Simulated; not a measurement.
Method: DFT PBE, scalar-relativistic, plane waves, PAW. All cells share a 420 eV cutoff and Γ-centred k meshes spaced at most about 0.3 Å⁻¹ (about 0.25 or finer for metals, 2π included). No spin polarisation.

Each guess is relaxed in cell and atoms at zero pressure, on a coarse mesh first where it starts far from rest and then on a converged one. The steps can't lower the symmetry of the start, but it can rise. Energies are static (0 K, no zero-point motion).

Two unrelaxed guesses for Si₂NF₂:

Guess 1.

```
CELL_PARAMETERS angstrom
3.51713 0.00000 0.00000
-1.75857 3.04592 0.00000
0.00000 0.00000 6.11584
ATOMIC_POSITIONS crystal
Si 0.66667 0.33333 0.72429
Si 0.33333 0.66667 0.27571
N 0.00000 0.00000 0.00000
F 0.66667 0.33333 0.36974
F 0.33333 0.66667 0.63026
```

Guess 2.

```
CELL_PARAMETERS angstrom
-1.63031 1.63031 5.11719
1.63031 -1.63031 5.11719
1.63031 1.63031 -5.11719
ATOMIC_POSITIONS crystal
Si 0.35300 0.35300 0.00000
Si 0.64700 0.64700 0.00000
N 0.00000 0.00000 0.00000
F 0.50000 0.00000 0.50000
F 0.00000 0.50000 0.50000
```

Question: Where do they end, and which end is lower?

Answer: Guess 1 ends lower, by 0.50 eV/atom. Guess 1: P-3m1 at 13.1 Å³/atom → P-3m1 at 14.1 Å³/atom; Guess 2: I4/mmm at 10.9 Å³/atom → I4/mmm at 14.4 Å³/atom. The shortest distance is 2.15 Å (Si–F) in the end of guess 1 and 1.62 Å (Si–N) in the end of guess 2. The end of guess 2 holds Si–Si pairs (shortest 2.46 Å); in the end of guess 1 the shortest Si–Si distance is 3.04 Å. End of guess 1. Conventional cell: a = 3.210 Å, c = 7.899 Å. Si has 3 F at 2.15 Å and 3 N at 2.21 Å; N has 6 Si at 2.21 Å; F has 3 Si at 2.15 Å. End of guess 2. Conventional cell: a = 5.029 Å, c = 5.693 Å. Si is surrounded by 1 N at 1.62 Å, 1 Si at 2.46 Å, 4 F at 2.80 Å and 4 F at 2.99 Å; N is surrounded by 2 Si at 1.62 Å and 4 F at 2.51 Å; around F lie 2 N at 2.51 Å, 4 Si at 2.80 Å, 2 F at 2.85 Å and 4 Si at 2.99 Å (long against the sum of covalent radii).

Ends held by symmetry can be saddle points. Weakly bound directions are ill-defined at this level, which has no dispersion term (P-3m1, I4/mmm), and this can change margins and order among such cells. In P-3m1, I4/mmm an odd number of electrons in the primitive cell allows no gap without spin; a larger cell or a magnetic state could open one. A magnetic state wasn't ruled out in cells without spin, among them P-3m1, I4/mmm.
